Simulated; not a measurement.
The cell of Rb3Sc2N3 is invented: species swapped into a database cell of Ti3In3Rh2 (P-62m, No. 189), with Rb on the Ti sites, N on the In sites and Sc on the Rh sites. Lengths were set from tabulated atomic sizes, so they are only a guess.

```cif
data_structure
_symmetry_space_group_name_H-M 'P-62m'
_symmetry_Int_Tables_number 189
_cell_length_a 8.0252
_cell_length_b 8.0252
_cell_length_c 3.3881
_cell_angle_alpha 90.000
_cell_angle_beta 90.000
_cell_angle_gamma 120.000
_cell_volume 188.97
loop_
_atom_site_label
_atom_site_type_symbol
_atom_site_symmetry_multiplicity
_atom_site_Wyckoff_symbol
_atom_site_fract_x
_atom_site_fract_y
_atom_site_fract_z
_atom_site_occupancy
Rb1 Rb 3 g 0.41893 0.00000 0.50000 1
Sc1 Sc 2 c 0.33333 0.66667 0.00000 1
N1 N 3 f 0.76327 0.00000 0.00000 1
```

All numbers below come from DFT PBE, scalar-relativistic, plane waves, PAW. Cutoff 420 eV, Gaussian smearing, Γ-centred meshes. Cell and atoms relax first on a coarse mesh, the cell is then made exact in the group found at 0.06 to 0.08 Å, and last on a converged mesh; the steps can't lower the symmetry of their start. No spin polarisation.

A guess keeps its type if space group and coordination stay and the shape of the cell changes little (axis ratios within about 15 %, angles within 6°); the volume may change.

Task: Will the relaxed cell still be of the starting type?

Result: It doesn't keep its type. The symmetry stays P-62m (No. 189). The volume per atom grows by 6.6 %, from 23.6 to 25.2 Å³. The shortest distance goes from 2.94 Å (Rb–Sc) to 2.07 Å (Sc–N). The ratio c/a of the conventional cell changes by a factor of 1.55. Counting neighbours within 15 % of an atom's shortest distance, the start has N 12, Rb 10, Sc 9 and the end N 2, Rb 4, Sc 3. In detail, at the end Rb is surrounded by 2 N at 2.99 Å, 2 Rb at 3.38 Å, 4 Sc at 3.48 Å and 4 N at 3.65 Å; Sc has 3 N at 2.07 Å and 6 Rb at 3.48 Å; N has 2 Sc at 2.07 Å, 2 Rb at 2.99 Å, 4 N at 3.58 Å and 4 Rb at 3.65 Å.

```
CELL_PARAMETERS angstrom
7.08832 0.00000 0.00000
-3.54416 6.13867 0.00000
0.00000 0.00000 4.63147
ATOMIC_POSITIONS crystal
Rb 0.27566 0.00000 0.50000
Rb 0.72434 0.72434 0.50000
Rb 0.00000 0.27566 0.50000
Sc 0.33333 0.66667 0.00000
Sc 0.66667 0.33333 0.00000
N 0.54330 0.00000 0.00000
N 0.45670 0.45670 0.00000
N 0.00000 0.54330 0.00000
```

The last run used a 6×6×8 mesh (in the run's order of axes) for its 8-atom cell and Gaussian smearing of 0.01 eV. Symmetry constrained the relaxation, so the result can be a saddle point. Another cell of the same search, in P-1, lies 0.36 eV/atom lower, so this cell isn't the stable form at this level.

Cost: 3 of the runs behind this (PBE cell relaxation; inputs of 8 atoms) took 2.1 to 6.3 min of wall time each, on one thread of Arm Neoverse N1. Launch command: `dft run input.yaml --threads 1 --pin off --max-ram 2560MiB --backend cpu --events-out ev --progress --plain --runs-dir out`. The hosts were shared, so the times are rough. The program was a development build.
